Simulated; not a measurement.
Method: DFT PBE, scalar-relativistic, plane waves, PAW, and for the lanthanide a 4f-in-core norm-conserving potential. Several structures of Tb₄S were relaxed, and the powder pattern of one of them was computed from 10° to 70° in 2θ (λ = 1.5406 Å; lines under 1 % are left out).

Cu Kα1 powder pattern (kinematic, no thermal factors).
2θ (°) (relative intensity): 16.67 (1), 29.08 (100), 33.70 (64), 48.41 (46), 57.47 (45), 60.28 (16)

Task: Which structure gives it?
A. Space group I4/mmm (No. 139), tetragonal, a = 7.168 Å, c = 6.616 Å. Tb has 1 S at 2.58 Å, 2 Tb at 3.31 Å and 4 Tb at 3.51–3.65 Å; S has 4 Tb at 2.58 Å.
B. Space group Pm-3m (No. 221), cubic, a = 5.314 Å. Tb on a site of symmetry 4/mmm is surrounded by 2 S at 2.66 Å and 12 Tb at 3.76 Å; Tb on a site of symmetry m-3m has 12 Tb at 3.76 Å; S is surrounded by 6 Tb at 2.66 Å.
C. Space group Im-3m (No. 229), cubic, a = 6.600 Å. Tb has 2 S at 2.86 Å and 6 Tb at 3.30 Å; around S lie 8 Tb at 2.86 Å.

Result: B. Its strongest line, at 2θ = 29.08°, has d = λ/(2 sin θ) = 3.068 Å and is the (1 1 1) reflection of the conventional Pm-3m cell with a = 5.314 Å. The others have their strongest lines at 24.8° (A); 27.0° (C).

The cells needn't be stable.

The lanthanide is trivalent by construction, without f bands, f moments or other valences.
